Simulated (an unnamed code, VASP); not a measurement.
## One calculation of BN, two programs

```
B N
1.0
     2.17379    0.00000    0.00000
     0.00000    2.45371    0.00000
     0.00000    0.00000    5.66932
B N
3 3
Direct
  0.50000 0.50000 0.17805
  0.50000 0.50000 0.82195
  0.00000 0.00000 0.50000
  0.50000 0.00000 0.32195
  0.00000 0.50000 0.00000
  0.50000 0.00000 0.67805
```

Alike in both runs: task relaxation of cell and atoms; functional PBE; k mesh 8 × 8 × 4; occupations gaussian, width 0.1 eV; no spin polarisation.

|  | VASP | unnamed code |
| --- | --- | --- |
| version | VASP 6.6.1 | unnamed code |
| potentials or method | VASP PAW PBE potentials, release 64 (B, N) | scalar-relativistic, plane waves, PAW |
| plane-wave cutoff (eV) | 600 | 420 |
| valence electrons in the cell | 24 | 24 |

|  | VASP | unnamed code | unnamed code less VASP |
| --- | --- | --- | --- |
| gap on the k mesh at the Fermi level, each at its own relaxed structure (eV) | none | none | - |
| relaxed volume (Å³/atom) | 6.30 | 6.30 | 0.000 |
| relaxed cell length with the largest relative difference (Å) | 2.569 | 2.571 | +0.0011 |
| energy change over the relaxation (meV/atom) | -495 | -492 | +2.4 |

A gap of «none» marks a metal or a gap that the smearing closes.

Caveats: the k mesh is coarse (spacing up to 0.36 Å⁻¹), so the values aren't converged; the volume moved by over 15 % (VASP).

Cost of the runs:

|  | VASP | unnamed code |
| --- | --- | --- |
| wall time | not given | 33 s |
| run on | 1 core | 1 thread |
| processor | Intel Xeon Platinum 8259CL (Skylake/Cascade Lake) | Arm Neoverse V1 |
| launch command | `mpirun -np 1 vasp_std > vasp.out` | `dft run input.yaml --threads 1 --pin off --max-ram 2048MiB --backend cpu --events-out ev --progress --plain --runs-dir out` |

Each time is that of a single run on a host shared with other jobs, which can slow it. The unnamed code's time covers its whole relaxation, of 10 steps. The unnamed code was a development build.
